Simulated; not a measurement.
Theory: DFT PBE, scalar-relativistic, plane waves, PAW. All cells share a 420 eV cutoff and Γ-centred k meshes spaced at most about 0.3 Å⁻¹ (about 0.25 or finer for metals, 2π included). No spin polarisation.

Each guess is relaxed in cell and atoms at zero pressure, on a coarse mesh first where it starts far from rest and then on a converged one. The steps can't lower the symmetry of the start, but it can rise. Energies are static (0 K, no zero-point motion).

Two unrelaxed guesses for Ge5Br:

A.

Space group P-6m2 (No. 187). a = 3.346 Å, b = 3.346 Å, c = 16.907 Å, α = 90.00°, β = 90.00°, γ = 120.00°
```csv
atom,site,symmetry,x,y,z
Ge,2i,3m.,0.6667,0.3333,0.8349
Ge,2g,3m.,0.0000,0.0000,0.6673
Ge,1f,-6m2,0.6667,0.3333,0.5000
Br,1a,-6m2,0.0000,0.0000,0.0000
```

B.

Space group P3m1 (No. 156). a = 5.838 Å, b = 5.838 Å, c = 9.147 Å, α = 90.00°, β = 90.00°, γ = 120.00°
```json
{"atom": "Ge", "site": "1c", "symmetry": "3m.", "x": "0.6667", "y": "0.3333", "z": "0.9565"}
{"atom": "Ge", "site": "3d", "symmetry": ".m.", "x": "0.4491", "y": "0.5509", "z": "0.2497"}
{"atom": "Ge", "site": "1c", "symmetry": "3m.", "x": "0.6667", "y": "0.3333", "z": "0.8195"}
{"atom": "Br", "site": "1b", "symmetry": "3m.", "x": "0.3333", "y": "0.6667", "z": "0.3675"}
```

Question: Do they relax into the same structure? If not, which is lower?

Answer: No. A ends lower, by 127 meV/atom. A: P-6m2 at 27.3 Å³/atom → P-6m2 at 25.0 Å³/atom; B: P3m1 at 45.0 Å³/atom → P-6m2 at 29.7 Å³/atom. Counting Ge atoms around Br (those within 1.25 times the shortest such distance or 1.15 times the sum of covalent radii; the shortest distance is added where it is long for a bond), the end of A has Br 8 from 3.3 Å and the end of B has Br 12 from 3.5 Å. The end of B holds Ge–Ge bonds in all directions (shortest 2.55 Å); in the end of A the shortest Ge–Ge distance is 2.71 Å, near bonding range too. End of A. Conventional cell: a = 4.188 Å, c = 9.876 Å. Ge on a site of symmetry 3m has 4 Ge at 2.71–2.73 Å and 3 Br at 3.29 Å; around Ge on a second site of symmetry 3m lie 7 Ge at 2.73–2.91 Å and 1 Br at 3.48 Å; around Br lie 8 Ge at 3.29–3.48 Å and 6 Br at 4.19 Å; 1 more site not described. End of B. Conventional cell: a = 5.739 Å, c = 6.254 Å. Ge on a site of symmetry 3m has 4 Ge at 2.55–2.64 Å and 3 Br at 3.57 Å; around Ge on a site of symmetry mm2 lie 4 Ge at 2.55–2.61 Å, 2 Ge at 3.13 Å and 2 Br at 3.47 Å; Br is surrounded by 12 Ge at 3.47–3.57 Å (long contacts).

Ends held by symmetry can be saddle points. Even the lowest of the cells shown lies +0.19 eV/atom against the elements. Some candidate types were left out of the draw beforehand, so a known form may be missing.
